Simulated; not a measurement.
Two states of Cs2GaN

```xyz
4
Lattice="9.1152 0.0719 -0.0897 0.0359 4.5998 -0.0382 -0.0449 -0.0382 4.6564" Properties=species:S:1:pos:R:3 pbc="T T T"
Ga    2.3765    2.1068    2.4109
N     6.1455    2.1167    2.1911
Cs    0.1285    4.4135    4.3781
Cs    5.0363    0.0219    4.6006
```

The numbers come from plane-wave PAW DFT: PBE, 420 eV, 2×4×4 (shifted by 0.5, 0, 0.5 steps) k points, fermi-dirac occupations (width 0.1 eV). Nothing was relaxed.

State A: no moments (collinear spin). State B: N2 up (collinear spin).

Question: Which state is lower, and how do they differ?

Answer: State B is lower by 174.1 meV an atom at zero smearing; in free energy at this smearing B lies -156.1 meV an atom from A.

| state | free energy (meV/atom) | largest moment in a small sphere (μB) | net moment (μB/cell) | gap on mesh (eV) | pressure (GPa) | largest force (eV/Å) |
| --- | --- | --- | --- | --- | --- | --- |
| A | 156.1 | 0.00 | 0.00 | metal | -1.9 | 0.53 |
| B | 0.0 | 1.78 | 1.44 | metal | -1.6 | 0.37 |

Origin: a cell with a point defect, so it need not be a known compound. Caveats: the k mesh is coarse if the cell is a metal; the input typed no starting moments.

Of two timed runs behind this (inputs of 4 atoms), the shorter took 30 s of wall time and the longer 43 s, on one thread (processor not recorded). The program was a development build.
